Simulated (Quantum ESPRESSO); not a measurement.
# Pd3Au4 (P-43m) in Quantum ESPRESSO: single point with PBE

Aim: the single point of Pd3Au4 with PBE.

Everything below comes from runs of Quantum ESPRESSO 7.5. Logs are shortened: lines on timing, memory, paths and dates and some standing lists are left out, and cuts for length are marked.

### Step 1. The structure

It takes space group P-43m (No. 215, cubic). The conventional cell has a = 5.120 Å, b = 5.120 Å, c = 5.120 Å, α = 90.00°, β = 90.00°, γ = 90.00°. Pd (site symmetry -42m) is surrounded by 4 Au at 2.30 Å. Around Au (site symmetry 3m) lie 3 Pd at 2.30 Å.

The cell was built by a generator and needn't be a form met in nature.

### Step 2. Single point, PBE

run.py reads:

```python
import numpy as np
from ase.calculators.espresso import Espresso, EspressoProfile
from ase.io import read

atoms = read('POSCAR')

input_data = {
    'control': {'calculation': 'scf', 'prefix': 'pwscf', 'outdir': './tmp', 'tprnfor': True, 'tstress': True, 'disk_io': 'nowf'},
    'system': {'ecutwfc': 60.0, 'nbnd': 82, 'occupations': 'smearing', 'smearing': 'fd', 'degauss': 0.00367493},
    'electrons': {'conv_thr': 1.4e-09, 'electron_maxstep': 120, 'mixing_beta': 0.5},
}
pseudopotentials = {'Au': 'Au_ONCV_PBE-1.0.oncvpsp.upf', 'Pd': 'Pd_ONCV_PBE-1.0.oncvpsp.upf'}
profile = EspressoProfile(command='pw.x', pseudo_dir='pseudo')
dft = Espresso(profile=profile, input_data=input_data, pseudopotentials=pseudopotentials, kpts=(5, 5, 5), koffset=(0, 0, 0))
atoms.calc = dft

print(f'energy {atoms.get_potential_energy():.8f} eV')
print('forces (eV/A)')
print(np.round(atoms.get_forces(), 6))
print('stress (eV/A^3, Voigt)')
print(np.round(atoms.get_stress(), 8))
print(f'Fermi level {dft.get_fermi_level():.4f} eV')
```

POSCAR reads:

```
Pd3Au4
1.0
    5.1196432100      0.0000000000      0.0000000000
    0.0000000000      5.1196432100      0.0000000000
    0.0000000000      0.0000000000      5.1196432100
Pd Au
3 4
Direct
    0.0000000000      0.0000000000      0.5000000000
    0.5000000000      0.0000000000      0.0000000000
    0.0000000000      0.5000000000      0.0000000000
    0.7237776700      0.2762223300      0.2762223300
    0.2762223300      0.7237776700      0.2762223300
    0.2762223300      0.2762223300      0.7237776700
    0.7237776700      0.7237776700      0.7237776700
```

Potentials or basis: SSSP 1.3 efficiency PBE.

Started as:

```bash
> OMP_NUM_THREADS=1 python run.py
```

What it wrote:

```text
energy -25271.97764197 eV
forces (eV/A)
[[ 0.       0.       0.     ]
 [ 0.       0.       0.     ]
 [ 0.       0.       0.     ]
 [-3.57318  3.57318  3.57318]
 [ 3.57318 -3.57318  3.57318]
 [ 3.57318  3.57318 -3.57318]
 [-3.57318 -3.57318 -3.57318]]
stress (eV/A^3, Voigt)
[-0.27887385 -0.27887385 -0.27887385 -0.         -0.         -0.        ]
Fermi level 16.2099 eV
```

espresso.pwi:

```text
&CONTROL
   calculation      = 'scf'
   tstress          = .true.
   tprnfor          = .true.
   outdir           = './tmp'
   prefix           = 'pwscf'
   disk_io          = 'nowf'
   pseudo_dir       = 'pseudo'
/
&SYSTEM
   nbnd             = 82
   ecutwfc          = 60.0
   occupations      = 'smearing'
   degauss          = 0.00367493
   smearing         = 'fd'
   ntyp             = 2
   nat              = 7
   ibrav            = 0
/
&ELECTRONS
   electron_maxstep = 120
   conv_thr         = 1.4e-09
   mixing_beta      = 0.5
/
&IONS
/
&CELL
/
&FCP
/
&RISM
/
ATOMIC_SPECIES
Pd 106.42 Pd_ONCV_PBE-1.0.oncvpsp.upf
Au 196.966569 Au_ONCV_PBE-1.0.oncvpsp.upf

K_POINTS automatic
5 5 5  0 0 0

CELL_PARAMETERS angstrom
5.11964321000000 0.00000000000000 0.00000000000000
0.00000000000000 5.11964321000000 0.00000000000000
0.00000000000000 0.00000000000000 5.11964321000000

ATOMIC_POSITIONS angstrom
Pd 0.0000000000 0.0000000000 2.5598216050  
Pd 2.5598216050 0.0000000000 0.0000000000  
Pd 0.0000000000 2.5598216050 0.0000000000  
Au 3.7054834338 1.4141597762 1.4141597762  
Au 1.4141597762 3.7054834338 1.4141597762  
Au 1.4141597762 1.4141597762 3.7054834338  
Au 3.7054834338 3.7054834338 3.7054834338
```

espresso.pwo:

```text
This program is part of the open-source Quantum ESPRESSO suite
     for quantum simulation of materials; please cite
         "P. Giannozzi et al., J. Phys.:Condens. Matter 21 395502 (2009);
         "P. Giannozzi et al., J. Phys.:Condens. Matter 29 465901 (2017);
         "P. Giannozzi et al., J. Chem. Phys. 152 154105 (2020);
     in publications or presentations arising from this work. More details at

Warning: card &CELL ignored
Warning: card &FCP ignored
Warning: card &RISM ignored

     Message from routine setup:
     using ibrav=0 with symmetry is DISCOURAGED, use correct ibrav instead

     G-vector sticks info
     --------------------
     sticks:   dense  smooth     PW     G-vecs:    dense   smooth      PW
     Sum        1789    1789    497                57051    57051    8385

     Using Slab Decomposition

     bravais-lattice index     =            0
     lattice parameter (alat)  =       9.6747  a.u.
     unit-cell volume          =     905.5568 (a.u.)^3
     number of atoms/cell      =            7
     number of atomic types    =            2
     number of electrons       =       130.00
     number of Kohn-Sham states=           82
     kinetic-energy cutoff     =      60.0000  Ry
     charge density cutoff     =     240.0000  Ry
     scf convergence threshold =      1.4E-09
     mixing beta               =       0.5000
     number of iterations used =            8  plain     mixing
     Exchange-correlation= PBE
                           (   1   4   3   4   0   0   0)

     celldm(1)=   9.674724  celldm(2)=   0.000000  celldm(3)=   0.000000
     celldm(4)=   0.000000  celldm(5)=   0.000000  celldm(6)=   0.000000

     crystal axes: (cart. coord. in units of alat)
               a(1) = (   1.000000   0.000000   0.000000 )
               a(2) = (   0.000000   1.000000   0.000000 )
               a(3) = (   0.000000   0.000000   1.000000 )

     reciprocal axes: (cart. coord. in units 2 pi/alat)
               b(1) = (  1.000000  0.000000  0.000000 )
               b(2) = (  0.000000  1.000000  0.000000 )
               b(3) = (  0.000000  0.000000  1.000000 )

     PseudoPot. # 1 for Pd read from file:
     Pd_ONCV_PBE-1.0.oncvpsp.upf
     Pseudo is Norm-conserving, Zval = 18.0
     Generated using ONCVPSP code by D. R. Hamann
     Using radial grid of 1410 points,  6 beta functions with:
                l(1) =   0
                l(2) =   0
                l(3) =   1
                l(4) =   1
                l(5) =   2
                l(6) =   2

     PseudoPot. # 2 for Au read from file:
     Au_ONCV_PBE-1.0.oncvpsp.upf
     Pseudo is Norm-conserving, Zval = 19.0
     Generated using ONCVPSP code by D. R. Hamann
     Using radial grid of 1278 points,  8 beta functions with:
                l(1) =   0
                l(2) =   0
                l(3) =   1
                l(4) =   1
                l(5) =   2
                l(6) =   2
                l(7) =   3
                l(8) =   3

     atomic species   valence    mass     pseudopotential
     Pd               18.00   106.42000     Pd( 1.00)
     Au               19.00   196.96657     Au( 1.00)

     24 Sym. Ops. (no inversion) found

   Cartesian axes

     site n.     atom                  positions (alat units)
         1        Pd     tau(   1) = (   0.0000000   0.0000000   0.5000000  )
         2        Pd     tau(   2) = (   0.5000000   0.0000000   0.0000000  )
         3        Pd     tau(   3) = (   0.0000000   0.5000000   0.0000000  )
         4        Au     tau(   4) = (   0.7237777   0.2762223   0.2762223  )
         5        Au     tau(   5) = (   0.2762223   0.7237777   0.2762223  )
         6        Au     tau(   6) = (   0.2762223   0.2762223   0.7237777  )
         7        Au     tau(   7) = (   0.7237777   0.7237777   0.7237777  )

     number of k points=    10  Fermi-Dirac smearing, width (Ry)=  0.0037
                       cart. coord. in units 2pi/alat
        k(    1) = (   0.0000000   0.0000000   0.0000000), wk =   0.0160000
        k(    2) = (   0.0000000   0.0000000   0.2000000), wk =   0.0960000
        k(    3) = (   0.0000000   0.0000000   0.4000000), wk =   0.0960000
        k(    4) = (   0.0000000   0.2000000   0.2000000), wk =   0.1920000
        k(    5) = (   0.0000000   0.2000000   0.4000000), wk =   0.3840000
        k(    6) = (   0.0000000   0.4000000   0.4000000), wk =   0.1920000
        k(    7) = (   0.2000000   0.2000000   0.2000000), wk =   0.1280000
        k(    8) = (   0.2000000   0.2000000   0.4000000), wk =   0.3840000
        k(    9) = (   0.2000000   0.4000000   0.4000000), wk =   0.3840000
        k(   10) = (   0.4000000   0.4000000   0.4000000), wk =   0.1280000

     Dense  grid:    57051 G-vectors     FFT dimensions: (  48,  48,  48)

     Initial potential from superposition of free atoms

     starting charge     129.9986, renormalised to     130.0000
     Starting wfcs are   70 randomized atomic wfcs +   12 random wfcs

     Self-consistent Calculation

     iteration #  1     ecut=    60.00 Ry     beta= 0.50
     Davidson diagonalization with overlap
     ethr =  1.00E-02,  avg # of iterations =  6.1

     Threshold (ethr) on eigenvalues was too large:
     Diagonalizing with lowered threshold

     Davidson diagonalization with overlap
     ethr =  8.56E-04,  avg # of iterations =  1.0

     total energy              =   -1856.96375294 Ry
     estimated scf accuracy    <       1.09557000 Ry

     iteration #  2     ecut=    60.00 Ry     beta= 0.50
     Davidson diagonalization with overlap
     ethr =  8.43E-04,  avg # of iterations =  2.9

     total energy              =   -1857.09765269 Ry
     estimated scf accuracy    <       2.09267748 Ry

     iteration #  3     ecut=    60.00 Ry     beta= 0.50
     Davidson diagonalization with overlap
     ethr =  8.43E-04,  avg # of iterations =  2.1

     total energy              =   -1857.45286332 Ry
     estimated scf accuracy    <       0.02261197 Ry

     iteration #  4     ecut=    60.00 Ry     beta= 0.50
     Davidson diagonalization with overlap
     ethr =  1.74E-05,  avg # of iterations =  5.1

     total energy              =   -1857.45584291 Ry
     estimated scf accuracy    <       0.00208788 Ry

     iteration #  5     ecut=    60.00 Ry     beta= 0.50
     Davidson diagonalization with overlap
     ethr =  1.61E-06,  avg # of iterations =  7.6
[... 15 lines left out ...]
     total energy              =   -1857.45625698 Ry
     estimated scf accuracy    <       0.00001176 Ry

     iteration #  8     ecut=    60.00 Ry     beta= 0.50
     Davidson diagonalization with overlap
     ethr =  9.05E-09,  avg # of iterations =  2.0

     total energy              =   -1857.45625924 Ry
     estimated scf accuracy    <       0.00000035 Ry

     iteration #  9     ecut=    60.00 Ry     beta= 0.50
     Davidson diagonalization with overlap
     ethr =  2.72E-10,  avg # of iterations =  2.0

     total energy              =   -1857.45625924 Ry
     estimated scf accuracy    <       0.00000009 Ry

     iteration # 10     ecut=    60.00 Ry     beta= 0.50
     Davidson diagonalization with overlap
     ethr =  6.91E-11,  avg # of iterations =  2.0

     End of self-consistent calculation

          k = 0.0000 0.0000 0.0000 (  7123 PWs)   bands (ev):

   -89.2587 -89.2578 -89.2578 -89.2578 -68.1674 -68.1674 -68.1662 -40.7457
   -40.7457 -40.7457 -40.7336 -40.7336 -40.7336 -40.7244 -40.7244 -40.4952
   -40.4883 -40.4883 -40.4883 -34.1012 -34.1012 -34.1012 -34.0754 -34.0754
   -34.0754 -33.7809 -33.7809 -33.7809   8.6865  10.1174  10.1174  10.2342
    10.4238  10.4238  10.4238  10.5356  10.5356  10.5356  11.1862  11.1862
    11.1862  11.5232  11.5232  12.1173  12.1173  12.1173  12.7382  12.7382
    12.7382  12.8908  12.8908  12.8908  13.0983  13.0983  13.6465  14.0387
    15.4806  15.4806  15.4806  15.6501  15.6501  15.9431  15.9431  15.9431
    17.7462  17.7462  17.7462  17.8071  17.8071  18.9642  21.6056  21.6056
    21.6056  22.0996  22.0996  22.0996  26.8911  26.8911  26.8911  28.0410
    28.5940  28.5940

          k = 0.0000 0.0000 0.2000 (  7068 PWs)   bands (ev):

   -89.2586 -89.2579 -89.2578 -89.2578 -68.1674 -68.1673 -68.1663 -40.7493
   -40.7454 -40.7454 -40.7339 -40.7339 -40.7331 -40.7251 -40.7209 -40.4979
   -40.4883 -40.4883 -40.4853 -34.1012 -34.0995 -34.0995 -34.0771 -34.0771
   -34.0754 -33.7809 -33.7809 -33.7809   8.9447   9.8431  10.1638  10.3192
    10.3192  10.3482  10.5763  10.6206  10.6206  10.8447  11.1185  11.3092
    11.3092  11.4275  11.6286  11.7941  12.1072  12.1072  12.2952  12.4583
    12.6341  12.6341  12.9546  12.9546  13.1168  13.2899  13.9804  14.0549
    15.3417  15.3417  15.3768  15.4622  15.7059  15.9029  15.9445  15.9445
    16.4526  17.7775  17.7775  18.0921  18.5956  20.5958  21.0669  21.1632
    21.1632  21.6309  22.5634  22.5634  26.7946  27.8012  27.8012  28.1861
    28.5790  28.8465

          k = 0.0000 0.0000 0.4000 (  7104 PWs)   bands (ev):
[... 85 lines left out ...]
   -89.2584 -89.2579 -89.2579 -89.2579 -68.1671 -68.1670 -68.1668 -40.7483
   -40.7466 -40.7407 -40.7402 -40.7314 -40.7307 -40.7257 -40.7235 -40.5066
   -40.4860 -40.4838 -40.4833 -34.0955 -34.0950 -34.0937 -34.0828 -34.0815
   -34.0811 -33.7849 -33.7796 -33.7783  10.0382  10.0651  10.1573  10.3822
    10.5386  10.6266  10.7084  10.7278  10.8983  10.9947  11.0266  11.1795
    11.2401  11.2751  11.4271  11.5212  11.7302  11.9161  11.9684  12.1757
    12.3508  12.3983  12.6770  12.8217  13.8778  13.9725  14.3059  14.4791
    14.7273  14.9151  15.0843  15.2822  15.3032  15.4991  15.7638  15.7695
    15.9594  16.1767  16.1811  17.8667  18.9213  19.2820  20.6169  22.8527
    23.8706  24.0901  24.8106  25.3334  25.7989  25.8153  27.8081  28.1374
    28.2823  28.5358

          k = 0.4000 0.4000 0.4000 (  7094 PWs)   bands (ev):

   -89.2583 -89.2579 -89.2579 -89.2579 -68.1670 -68.1670 -68.1669 -40.7434
   -40.7434 -40.7378 -40.7361 -40.7346 -40.7346 -40.7285 -40.7285 -40.5086
   -40.4840 -40.4840 -40.4835 -34.0941 -34.0936 -34.0936 -34.0828 -34.0828
   -34.0824 -33.7862 -33.7784 -33.7784  10.2415  10.2415  10.2649  10.4831
    10.4831  10.7509  10.7844  10.7981  10.7981  10.9907  10.9907  11.0702
    11.0873  11.2873  11.3415  11.3415  11.7104  11.7104  11.7723  12.2498
    12.2498  12.6807  12.8566  12.8566  14.0259  14.3341  14.3341  14.7046
    14.7046  14.7145  15.1493  15.3825  15.3825  15.6626  15.6626  15.6931
    16.0543  16.0543  16.1045  17.5599  17.5599  17.9066  18.9284  25.4221
    25.4221  25.9667  26.1636  26.3950  26.3950  27.2676  27.2676  27.4515
    27.9269  27.9269

     the Fermi energy is    16.2099 ev

!    total energy              =   -1857.45625925 Ry
     estimated scf accuracy    <          5.0E-10 Ry
     smearing contrib. (-TS)   =      -0.00486435 Ry
     internal energy E=F+TS    =   -1857.45139490 Ry

     The total energy is F=E-TS. E is the sum of the following terms:
     one-electron contribution =    -861.50292582 Ry
     hartree contribution      =     480.67097849 Ry
     xc contribution           =    -176.57569945 Ry
     ewald contribution        =   -1300.04374812 Ry

     convergence has been achieved in  10 iterations

     Forces acting on atoms (cartesian axes, Ry/au):

     atom    1 type  1   force =     0.00000000    0.00000000    0.00000000
     atom    2 type  1   force =     0.00000000    0.00000000    0.00000000
     atom    3 type  1   force =     0.00000000    0.00000000    0.00000000
     atom    4 type  2   force =    -0.13897459    0.13897459    0.13897459
     atom    5 type  2   force =     0.13897459   -0.13897459    0.13897459
     atom    6 type  2   force =     0.13897459    0.13897459   -0.13897459
     atom    7 type  2   force =    -0.13897459   -0.13897459   -0.13897459

     Total force =     0.481422     Total SCF correction =     0.000197

     Computing stress (Cartesian axis) and pressure

          total   stress  (Ry/bohr**3)                   (kbar)     P=      446.81
   0.00303732   0.00000000   0.00000000          446.81        0.00        0.00
   0.00000000   0.00303732   0.00000000            0.00      446.81        0.00
   0.00000000   0.00000000   0.00303732            0.00        0.00      446.81

=------------------------------------------------------------------------------=
   JOB DONE.
=------------------------------------------------------------------------------=
```

It took 99 s on 1 thread of AMD EPYC 7R13 (Zen 3), shared host; peak memory 0.23 GiB.

Results:

| Property | Result |
| --- | --- |
| Free energy | -25271.9799 eV |
| Pressure | 44.7 GPa |
| Largest force | 6.189 eV/Å |
| Band gap on the k mesh | none (metal or under the smearing width) |

Forces in eV/Å, atoms in the order of the input:
```
Pd   0.000  0.000  0.000
Pd   0.000  0.000  0.000
Pd   0.000  0.000  0.000
Au  -3.573  3.573  3.573
Au   3.573 -3.573  3.573
Au   3.573  3.573 -3.573
Au  -3.573 -3.573 -3.573
```

Levels at points of the mesh, in eV from the Fermi level:
| k point | band 62 | band 63 | band 64 | band 65 | band 66 | band 67 |
| --- | --- | --- | --- | --- | --- | --- |
| (0.00, 0.00, 0.00) | -0.27 | -0.27 | -0.27 | 1.54 | 1.54 | 1.54 |

Caveat: the pressure on the cell as given is tens of GPa; forces of over 1 eV/Å show positions far from the minimum, so gaps and moduli don't describe the material at rest. Spin-orbit coupling is left out, which matters for the levels of Au.

### Step 3. For comparison

An earlier run on the cell as given: functional PBE; potentials or basis SSSP 1.3 efficiency PBE; cutoff 816 eV; density cutoff 3265 eV; k mesh 5 × 5 × 5; occupations fermi-dirac, width 0.05 eV; no spin polarisation.

- Pressure: 44.7 GPa
- Largest force: 6.189 eV/Å
- Band gap on the k mesh: none (metal or under the smearing width)
